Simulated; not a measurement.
Level of theory: DFT PBE, scalar-relativistic, plane waves, PAW. All cells share a 420 eV cutoff and Γ-centred k meshes spaced at most about 0.3 Å⁻¹ (about 0.25 or finer for metals, 2π included). No spin polarisation.

These are static total energies at zero pressure.

Compare these two cells of Mg4Se, each relaxed at this level.

A.

```yaml
crystal:
  lattice:
    - [6.01126, 0.00000, 0.00000]
    - [0.00000, 6.01126, 0.00000]
    - [0.00000, 0.00000, 6.40461]
  atoms:
    - { symbol: Mg, position: [0.76195, 0.36095, 0.84791] }
    - { symbol: Mg, position: [0.23805, 0.63905, 0.84791] }
    - { symbol: Mg, position: [0.63905, 0.76195, 0.15209] }
    - { symbol: Mg, position: [0.36095, 0.23805, 0.15209] }
    - { symbol: Mg, position: [0.86095, 0.26195, 0.34791] }
    - { symbol: Mg, position: [0.26195, 0.13905, 0.65209] }
    - { symbol: Mg, position: [0.13905, 0.73805, 0.34791] }
    - { symbol: Mg, position: [0.73805, 0.86095, 0.65209] }
    - { symbol: Se, position: [0.00000, 0.00000, 0.00000] }
    - { symbol: Se, position: [0.50000, 0.50000, 0.50000] }
```

B.

```yaml
crystal:
  lattice:
    - [3.63619, 0.00000, 0.00000]
    - [-1.81810, 3.14903, 0.00000]
    - [0.00000, 0.00000, 21.22028]
  atoms:
    - { symbol: Mg, position: [0.00000, 0.00000, 0.00000] }
    - { symbol: Mg, position: [0.66667, 0.33333, 0.15599] }
    - { symbol: Mg, position: [0.33333, 0.66667, 0.84401] }
    - { symbol: Mg, position: [0.66667, 0.33333, 0.61408] }
    - { symbol: Mg, position: [0.00000, 0.00000, 0.50000] }
    - { symbol: Mg, position: [0.33333, 0.66667, 0.38592] }
    - { symbol: Mg, position: [0.00000, 0.00000, 0.27146] }
    - { symbol: Mg, position: [0.00000, 0.00000, 0.72854] }
    - { symbol: Se, position: [0.66667, 0.33333, 0.92182] }
    - { symbol: Se, position: [0.33333, 0.66667, 0.07818] }
```

Question: Which form is favoured at zero pressure, and by what margin per atom?

Answer: B is lower, by 107 meV/atom. A has space group P-42_1c (No. 114), 23.1 Å³/atom and no gap on its mesh; B has space group P-3m1 (No. 164), 24.3 Å³/atom and no gap. Counting Mg atoms around Se (those within 1.25 times the shortest such distance or 1.15 times the sum of covalent radii), A has Se 8 and B has Se 6. The lower one is the more open, so pressure narrows the difference. In A, Mg has 2 Se at 2.78–2.85 Å, 7 Mg at 3.19–3.31 Å and 3 Mg at 3.52–3.57 Å; Se has 8 Mg at 2.78–2.85 Å. In B, Mg on a site of symmetry -3m has 6 Se at 2.68 Å; Mg on a site of symmetry 3m is surrounded by 3 Se at 2.67 Å and 3 Mg at 3.23 Å; around Se lie 6 Mg at 2.67–2.68 Å; 3 more sites not described. Both come from invented guesses.

Cells relaxed within their symmetry can be saddle points.
